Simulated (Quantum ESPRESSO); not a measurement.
The system is TePt.

```
CELL_PARAMETERS angstrom
0.00000 3.24504 3.24504
3.24504 0.00000 3.24504
3.24504 3.24504 0.00000
ATOMIC_POSITIONS crystal
Pt 0.00000 0.00000 0.00000
Te 0.25000 0.25000 0.25000
```

Measurements of this composition are mostly on another form, of space group No. 166.

Base run:

| Item | Value |
| --- | --- |
| Program | Quantum ESPRESSO 7.5 |
| Functional | PBE |
| Potentials or basis | SSSP 1.3 efficiency PBE |
| Cutoff | 748 eV |
| Density cutoff | 5987 eV |
| k mesh | 7 × 7 × 7 |
| Occupations | fermi-dirac, width 0.05 eV |
| Spin | no spin polarisation |

Its results: band gap on the k mesh none (metal or under the smearing width); pressure -10.1 GPa.

Q: The run is repeated on the same cell with these changes: potentials or basis from SSSP 1.3 efficiency PBE to PseudoDojo 0.4 SR PBE stringent; cutoff from 748 eV to 1225 eV; density cutoff from 5987 eV to 4898 eV; k mesh from 7 × 7 × 7 to 2 × 2 × 2; valence electrons from 22 to 42. What comes out?

A: Band gap on the k mesh none (metal or under the smearing width); pressure -12.1 GPa.

Caveats: some runs use coarse meshes.

Not every run made on this cell is shown here.

Timing: of two timed runs behind this (PBE single point; inputs of 2 atoms), the shorter took 12 s of wall time and the longer 43 s, on one thread of Arm Neoverse V1 or Arm Neoverse V2. The hosts were shared with other jobs.
